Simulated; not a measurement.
The system is RuCl2.

```
CELL_PARAMETERS angstrom
3.13540 -1.92206 0.00000
3.13540 1.92206 0.00000
-0.00617 0.00000 8.84314
ATOMIC_POSITIONS crystal
Ru 0.00000 0.00000 0.00000
Ru 0.00000 0.00000 0.50000
Cl 0.68790 0.68790 0.14445
Cl 0.68790 0.68790 0.64445
Cl 0.31210 0.31210 0.35555
Cl 0.31210 0.31210 0.85555
```

The cell comes from a database or a generator and needn't be the stable form of this composition.

The cell isn't the ideal one: another cell of the same crystal, with 6 atoms.

Program: an electronic-structure code. Alike in all runs: task single point; potentials or basis built-in PAW; cell another cell of the same crystal, with 6 atoms; k mesh 6 × 6 × 2; smearing gaussian 0.05 eV.

Task: Order these runs on this cell by their pressure, lowest first.
A. level PBE+U; spin collinear, ferrimagnetic start; U Ru d U = 3 eV; cutoff (eV) 420; hubbard projectors ortho-atomic (the default); double counting fll (the default)
B. level r2SCAN; spin collinear, antiferromagnetic start; cutoff (eV) 500
C. level r2SCAN+U; spin collinear, ferrimagnetic start; U Ru d U = 3 eV; cutoff (eV) 500; hubbard projectors ortho-atomic (the default); double counting fll (the default)

Result: B (-0.8 GPa), A (2.4 GPa), C (4.3 GPa).

Caveats: the magnetic or orbital state may not be the lowest; the PAW data sets come from PBE, with cores solved anew for the run's functional, which leaves a small shift of forces and pressure (some runs).

Not every run made on this cell is shown here.

Wall times with 6 atoms in the input: PBE+U single point, 1.8 min; r2SCAN single point, 2.4 min; r2SCAN+U single point, 6.1 min. They ran on 2 threads of Arm Neoverse V2. Launch command: `dft run input.yaml --threads 2 --pin off --max-ram 5632MiB --backend cpu --events-out ev --progress --plain --runs-dir out`. The times give a sense of scale, and aren't a controlled comparison. The hosts were shared with other jobs. The program was a development build.
